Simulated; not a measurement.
Notes on Li3PO4

```
Li P O
1.0
     6.33486    0.09990   -0.00712
     0.08559    5.28075   -0.12568
    -0.00565   -0.11646    4.88332
Li P O
6 2 8
Cartesian
  1.5882 1.6707 4.7912
  1.6227 3.5211 2.2356
  4.7336 1.6665 4.7142
  4.6888 3.5468 2.3123
  3.2331 4.3121 4.6576
  0.0129 0.7248 2.2557
  0.0658 4.2647 4.6835
  3.1409 0.9537 2.4522
  1.4381 3.5207 4.2922
  1.9099 1.6328 1.8212
  5.0617 3.5934 4.2708
  4.4502 1.6949 1.8542
  0.0600 0.3962 4.4151
  3.3827 4.6857 1.8747
  3.1682 0.9362 3.9954
  6.3886 4.3303 1.4679
```

Method: BLYP, no spin polarisation; PAW, plane waves to 420 eV, 3×4×4 (shifted by 0.5, 0, 0 steps) mesh, fermi-dirac occupations (width 0.1 eV), atoms fixed.

**Forces.** The largest is on P7: 7.07 eV/Å, components (0.16, -5.46, 4.49). It makes 156° with the line to a nearest neighbour, O13 at 1.47 Å, pointing away from it.
**Electronic structure.** The gap on the k mesh is 5.58 eV; the mesh may miss the band edges, so the true gap of this level can be smaller.
**Band edges.** Within 0.7 eV of the edges, the states project mainly on O p (98 %) below the gap and on Li s (48 %) and O s (25 %) above it.
**Stress.** The pressure is -1.3 GPa (compression positive), so with the atoms held at these fractions the cell would first shrink; the forces are large, so a full relaxation may end otherwise. The principal stresses -6.0, -1.6, 3.6 GPa differ, so its shape would change too.
**Formation energy.** -2.44 eV an atom against the elements' usual phases (free molecules for gases, crystals otherwise, with no correction for O₂ or N₂), so it is bound against them; other compounds may still compete. Relaxing would lower it.

Origin: a strained cell with displaced atoms, so it need not be a known compound. Caveats: an odd or shifted mesh can miss the band edges, so this level's true gap may be smaller; atoms or cell far from equilibrium; forces of this functional can be a tenth off on these datasets.

The run behind this (16 atoms in its input) took 40 s on 2 threads (processor not recorded). Launch command: `dft run input.yaml --threads 2 --pin off --max-ram 2560MiB --backend cpu --events-out ev --progress --plain --runs-dir out`. The program was a development build.
